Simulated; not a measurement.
Theory: DFT PBE, scalar-relativistic, plane waves, PAW. All cells share a 420 eV cutoff and Γ-centred k meshes spaced at most about 0.3 Å⁻¹ (about 0.25 or finer for metals, 2π included). No spin polarisation.

Temperature and zero-point effects are left out.

Two relaxed structures of Rb₂BrF₃:

1.

```yaml
crystal:
  lattice:
    - [3.74247, 0.00000, 0.00000]
    - [0.00000, 4.12450, 0.00000]
    - [0.00000, 0.00000, 9.83554]
  atoms:
    - { symbol: Rb, position: [0.00000, 0.50000, 0.89059] }
    - { symbol: Rb, position: [0.00000, 0.00000, 0.56497] }
    - { symbol: Br, position: [0.50000, 0.50000, 0.24754] }
    - { symbol: F, position: [0.50000, 0.00000, 0.89615] }
    - { symbol: F, position: [0.50000, 0.00000, 0.28412] }
    - { symbol: F, position: [0.50000, 0.50000, 0.61664] }
```

2.

```yaml
crystal:
  lattice:
    - [-2.82914, 2.82914, 8.64252]
    - [2.82914, -2.82914, 8.64252]
    - [2.82914, 2.82914, -8.64252]
  atoms:
    - { symbol: Rb, position: [0.91700, 0.41700, 0.50000] }
    - { symbol: Rb, position: [0.58300, 0.08300, 0.50000] }
    - { symbol: Br, position: [0.50000, 0.50000, 0.00000] }
    - { symbol: F, position: [0.61475, 0.61475, 0.00000] }
    - { symbol: F, position: [0.38525, 0.38525, 0.00000] }
    - { symbol: F, position: [0.00000, 0.00000, 0.00000] }
```

Question: Which would you expect to be lower, and how large is the difference?

Answer: Cell 2 is lower, by 23 meV/atom. Cell 1 has space group Pmm2 (No. 25), 25.3 Å³/atom and no gap on its mesh; cell 2 has space group I-4m2 (No. 119), 46.1 Å³/atom and a gap of 2.28 eV. Counting Br or F atoms around Rb (for each partner element, those within 1.25 times its shortest distance or 1.15 times the sum of covalent radii, where it is the nearest in units of that sum or under 1.3; a plus sign parts groups by distance over the sum of covalent radii; a slash parts the counts of unlike sites), cell 1 has Rb 4+4/4+6 and cell 2 has Rb 6. Both come from invented guesses.

For metals, differences of a few meV/atom aren't resolved. No dispersion correction is applied, so the spacing and binding between layers, chains or molecules are poorly described (I-4m2), and this can change margins and order among such cells. Kohn–Sham gaps at this level usually fall short of measured ones. A magnetic state wasn't ruled out in cells without spin, among them Pmm2. Cells relaxed within their symmetry can be saddle points.
